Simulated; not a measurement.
MgF2, one cell by several methods

```
Mg F
1.0
     0.00000    2.49965    2.49965
     2.49965    0.00000    2.49965
     2.49965    2.49965    0.00000
Mg F
1 2
Direct
  0.00000 0.00000 0.00000
  0.25000 0.25000 0.25000
  0.75000 0.75000 0.75000
```

Atoms are numbered in the order listed.

The cell was built from the fluorite type and relaxed in the same program, and has space group Fm-3m; it needn't be a known or the stable phase.

Levels of theory: DFT, PBE, PAW with the program's default frozen-core files, scalar-relativistic; DFT, PBE, all-electron PAW with datasets made for the crystal, scalar-relativistic; DFT, PBE, all-electron LAPW, scalar-relativistic.

For PAW: a Γ-centred 14×14×14 k mesh, Fermi–Dirac smearing of 0.05 eV, cutoff 420 eV, no spin polarisation. The crystal-made all-electron datasets (AE datasets) take a cutoff of 300 eV at this cell. LAPW targets a basis error of 1 meV/atom. The runs share mesh, smearing and spin set-up. Plane-wave (PAW) pressures include the program's estimate of the Pulay term.

Stress and pressure are positive in compression.

Levels count from the top of the valence band.

```
                      quantity     PAW  AE datasets    LAPW
                pressure (GPa)   -0.02         0.03    0.04
                 band gap (eV)   6.181        6.169   6.169
highest filled level at U (eV)  -0.099       -0.098  -0.098
  lowest empty level at U (eV)  11.657       11.657  11.657
highest filled level at Γ (eV)  -0.635       -0.634  -0.634
  lowest empty level at Γ (eV)   6.181        6.169   6.169
highest filled level at W (eV)  -0.132       -0.131  -0.131
  lowest empty level at W (eV)  12.151       12.151  12.151
```

PAW's pressure differs from the LAPW value by -0.06 GPa.

Run times: 3 timed runs behind this (inputs of 3 atoms) took 11 to 19 s of wall time each, on one thread (processor not recorded). The program was a development build.
